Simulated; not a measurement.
## antiNiAs-structured ZrAs

Level of theory: DFT, PBE, scalar-relativistic, no spin polarisation; plane waves to 420 eV with PAW datasets, Γ-centred 10×10×6 mesh, 0.05 eV Gaussian smearing; PAW files: the program's generated set soft_2.

```cif
data_structure
_symmetry_space_group_name_H-M 'P 1'
_symmetry_Int_Tables_number 1
_cell_length_a 3.7646
_cell_length_b 3.7646
_cell_length_c 6.6959
_cell_angle_alpha 90.000
_cell_angle_beta 90.000
_cell_angle_gamma 120.000
_cell_volume 82.18
loop_
_atom_site_label
_atom_site_type_symbol
_atom_site_fract_x
_atom_site_fract_y
_atom_site_fract_z
_atom_site_occupancy
Zr1 Zr 0.33333 0.66667 0.25000 1
Zr2 Zr 0.66667 0.33333 0.75000 1
As1 As 0.00000 0.00000 0.00000 1
As2 As 0.00000 0.00000 0.50000 1
```

This is a trial structure made by placing the elements on a prototype's sites, so it needn't be the stable form.

The geometry was relaxed with PBE and stays fixed; the gap of the first row includes a band path, the others are on their meshes. A negative pressure means that the level wants a smaller cell.

```csv
level,k-mesh,gap (eV),P (GPa),rough cost (core-min)
PBE,10×10×6,metal,0.0,–
```

Task: What do the gap and the pressure become under PBE with spin–orbit coupling (10×10×6)?

Result: Gap zero (metallic), pressure 0.0 GPa; cost about 100 core-seconds.

Task: Give the gap and the pressure for r²SCAN (10×10×6, 500 eV).

Result: Gap zero (metallic), pressure -0.6 GPa; cost roughly 27 core-seconds.

Task: And under LDA (10×10×6): gap, pressure?

Result: Gap zero (metallic), pressure -6.8 GPa; cost of the order of 10 core-seconds.

Task: And under PBEsol (10×10×6): gap, pressure?

Result: Gap zero (metallic), pressure -4.2 GPa; cost about 10 core-seconds.

**Why the levels differ.**

To first order a pressure P at this geometry moves the equilibrium volume by ΔV/V ≈ P/B0, with B0 = 115 GPa from PBE's equation of state: r²SCAN −0.65/115.4 = −0.6 %, about 20.4 Å³/atom; PBEsol −4.20/115.4 = −3.6 %, about 19.8 Å³/atom; LDA −6.77/115.4 = −5.9 %, about 19.3 Å³/atom (from 20.55). These are estimates, not relaxations.

The pressures rise from LDA over PBEsol to PBE. The gradient terms favour an uneven density and so weaken the binding; PBEsol's are smaller than PBE's, and LDA has none.

Pressures are a third of the stress tensor's trace; costs are rough, on shared cores (Arm Neoverse V2).
